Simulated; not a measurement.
Sr3SnO in the antiperovskite structure was relaxed with 4 functionals in a PAW code, cell and atoms free, the symmetry of the start kept (meshes: PBE 6×6×6, r2SCAN 4×4×4, PBEsol 4×4×4, LDA 4×4×4). Values at 0 K without nuclear motion; spin polarisation is off, and the phase may be a hypothetical one.

The PBEsol result:
```yaml
crystal:
  lattice:
    - [5.09166, 0.00000, 0.00000]
    - [0.00000, 5.09166, 0.00000]
    - [0.00000, 0.00000, 5.09166]
  atoms:
    - { symbol: Sn, position: [0.00000, 0.00000, 0.00000] }
    - { symbol: O, position: [0.50000, 0.50000, 0.50000] }
    - { symbol: Sr, position: [0.50000, 0.50000, 0.00000] }
    - { symbol: Sr, position: [0.50000, 0.00000, 0.50000] }
    - { symbol: Sr, position: [0.00000, 0.50000, 0.50000] }
```

The symmetry is Pm-3m (No. 221, cubic); a = 5.092 Å in the conventional setting, 26.40 Å³ an atom. Around Sn lie 12 Sr at 3.60 Å; around O lie 6 Sr at 2.55 Å; around Sr lie 2 O at 2.55 Å and 4 Sn at 3.60 Å.

(1) Order the functionals by the relaxed volume, smallest first.
A. r2SCAN
B. PBE
C. LDA
D. PBEsol

(2) How does the cell change with r2SCAN?

(3) How does the cell change with LDA?

(4) Held at the r2SCAN cell, what mean stress do LDA and PBE find, and does its sign point to their own minimum?

## Answers

(1) C (25.36 Å³/atom), D (26.40 Å³/atom), A (27.27 Å³/atom), B (27.68 Å³/atom).

(2) a = 5.147 Å; the volume differs by +3.3 % from PBEsol's. Around Sn lie 12 Sr at 3.64 Å; around O lie 6 Sr at 2.57 Å; around Sr lie 2 O at 2.57 Å and 4 Sn at 3.64 Å.

(3) a = 5.024 Å; the volume differs by -4.0 % from PBEsol's. Around Sn lie 12 Sr at 3.55 Å; around O lie 6 Sr at 2.51 Å; around Sr lie 2 O at 2.51 Å and 4 Sn at 3.55 Å.

(4) Yes. LDA -3.37 GPa, and its relaxed volume is -7.0 % from r2SCAN's; PBE +0.69 GPa, and its relaxed volume is +1.5 % from r2SCAN's. Compression counts positive, so a positive stress asks for a larger cell.

Wall time of the runs with 5 atoms in the input: LDA single point, 1.4 s; PBE band structure, 2.4 s; PBEsol relaxation, 3 s; LDA relaxation, 3.7 s; r2SCAN relaxation, 5.7 s; PBE relaxation, 7.1 s. They ran on 4 threads of AMD EPYC 7R43 (Zen 3). Launch command: `dft run input.yaml --threads 4 --pin off --max-ram 7372MiB --backend cpu --events-out ev --progress --plain --runs-dir out`. This isn't a like-for-like benchmark. The hosts were shared with other jobs. The program was a development build.
